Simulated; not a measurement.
These are results of DFT PBE, scalar-relativistic, plane waves, PAW, and for the lanthanide a 4f-in-core norm-conserving potential, in the program, not measurements. Settings: cutoff 660 eV, Γ-centred meshes spaced at most about 0.3 Å⁻¹, and about 0.25 Å⁻¹ or finer for metals (2π included), Gaussian smearing. No spin polarisation.

These are static total energies at zero pressure.

Compare these two cells of Pr₂TeO₂, each relaxed at this level.

A.

```cif
data_structure
_symmetry_space_group_name_H-M 'Cmmm'
_symmetry_Int_Tables_number 65
_cell_length_a 6.7308
_cell_length_b 11.3959
_cell_length_c 3.4704
_cell_angle_alpha 90.000
_cell_angle_beta 90.000
_cell_angle_gamma 90.000
_cell_volume 266.19
loop_
_atom_site_label
_atom_site_type_symbol
_atom_site_symmetry_multiplicity
_atom_site_Wyckoff_symbol
_atom_site_fract_x
_atom_site_fract_y
_atom_site_fract_z
_atom_site_occupancy
Pr1 Pr 4 f 0.25000 0.75000 0.50000 1
Te1 Te 2 d 0.00000 0.00000 0.50000 1
O1 O 4 i 0.50000 0.21764 0.00000 1
```

B.

```cif
data_structure
_symmetry_space_group_name_H-M 'P6_3mc'
_symmetry_Int_Tables_number 186
_cell_length_a 3.9838
_cell_length_b 3.9838
_cell_length_c 15.7445
_cell_angle_alpha 90.000
_cell_angle_beta 90.000
_cell_angle_gamma 120.000
_cell_volume 216.40
loop_
_atom_site_label
_atom_site_type_symbol
_atom_site_symmetry_multiplicity
_atom_site_Wyckoff_symbol
_atom_site_fract_x
_atom_site_fract_y
_atom_site_fract_z
_atom_site_occupancy
Pr1 Pr 2 b 0.33333 0.66667 0.18573 1
Pr2 Pr 2 b 0.33333 0.66667 0.88409 1
Te1 Te 2 a 0.00000 0.00000 0.53340 1
O1 O 2 b 0.33333 0.66667 0.34750 1
O2 O 2 a 0.00000 0.00000 0.23361 1
```

Task: Which would you expect to be lower, and how large is the difference?

Result: B is lower, by 210 meV/atom. A has space group Cmmm (No. 65), 26.6 Å³/atom and no gap on its mesh; B has space group P6_3mc (No. 186), 21.6 Å³/atom and a gap of 0.57 eV. Counting O or Te atoms around Pr (for each partner element, those within 1.25 times its shortest distance or 1.15 times the sum of covalent radii, where it is the nearest in units of that sum or under 1.3; a slash parts the counts of unlike sites), A has Pr 6 and B has Pr 6/7. The denser one is the lower, and pressure would at first widen the difference. In A, Pr is surrounded by 4 O at 2.45 Å and 2 Te at 3.31 Å; around Te lie 4 Pr at 3.31 Å, 2 Te at 3.47 Å and 4 O at 3.66 Å; O is surrounded by 4 Pr at 2.45 Å, 4 O at 3.45–3.47 Å and 2 Te at 3.66 Å. In B, Pr on its first site has 4 O at 2.42–2.55 Å and 3 Te at 3.32 Å; Te is surrounded by 1 O at 3.15 Å, 6 Pr at 3.29–3.32 Å, 3 O at 3.72 Å and 6 Te at 3.98 Å; O on its first site has 3 Pr at 2.37 Å, 1 Pr at 2.55 Å, 3 O at 2.92 Å and 3 Te at 3.72 Å; 2 more sites not described. Both come from invented guesses. The lowest form computed isn't among them: it has space group I4/mmm (No. 139), 22.1 Å³/atom, is reached from a cell as deposited in COD and lies 0.32 eV/atom below the best shown.

These runs have no spin–orbit coupling, which can matter for Te. Kohn–Sham gaps at this level usually fall short of measured ones. The missing spin–orbit coupling can work the other way here. Cells relaxed within their symmetry can be saddle points. Some candidate types were left out of the draw beforehand, so a known form may be missing.

The lanthanide is trivalent by construction, without f bands, f moments or other valences.
